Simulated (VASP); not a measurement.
# MoTe₂: options of its dispersion term

MoTe₂, P6_3/mmc (no. 194), 6 atoms in the cell. PBE with TS; PAW potentials Te, Mo_sv (PBE set). VASP 6.6.1.

Wanted: energy within 2 meV/atom; pressure within 0.1 GPa.

POSCAR:
```
Te2Mo
1.0
    3.5182000000      0.0000000000      0.0000000000
   -1.7591000000      3.0468505756      0.0000000000
    0.0000000000      0.0000000000     13.9736000000
Te Mo
4 2
Direct
    0.6666666667      0.3333333333      0.3790000000
    0.3333333333      0.6666666667      0.8790000000
    0.6666666667      0.3333333333      0.1210000000
    0.3333333333      0.6666666667      0.6210000000
    0.6666666667      0.3333333333      0.7500000000
    0.3333333333      0.6666666667      0.2500000000
```

## Inputs of the Tkatchenko-Scheffler term

| Inputs of the Tkatchenko-Scheffler term | Energy less reference (meV/atom) | Pressure (GPa) | SCF iterations | Time (s) |
|---|---|---|---|---|
| default | 0.0 | 0.51 | 18 | 62 |
| VDW_RADIUS = 15 | 8.6 | 0.62 | 18 | 60 |
| VDW_RADIUS = 100 | -0.2 | 0.51 | 18 | 63 |
| VDW_SR = 0.9 | -53.5 | 0.71 | 18 | 64 |
| VDW_D = 15.0 | -34.4 | 0.59 | 18 | 60 |

Chosen: default; no other choice that stays within half of the tolerance saves 30 % of the time.

## The input

INCAR:
```
  PREC = Accurate
  ENCUT = 520
  EDIFF = 1E-7
  ISMEAR = 0
  SIGMA = 0.02
  LREAL = F
  LASPH = T
  ALGO = Normal
  NELM = 100
  ISIF = 2
  LWAVE = F
  LCHARG = F
  IVDW = 2
```

KPOINTS:
```
k-points
0
Gamma
  6 6 2
```

Commands:
```
cat potpaw_PBE.64/Te/POTCAR potpaw_PBE.64/Mo_sv/POTCAR > POTCAR
mpirun -np 1 vasp_std > vasp.out
```

Limits: the k mesh, the cutoff and the smearing weren't tested, and some of these options change the model, not its accuracy.

The chosen input took VASP 6.6.1 62 s on 1 core (AMD EPYC 9R45 (Zen 5)), a shared host.
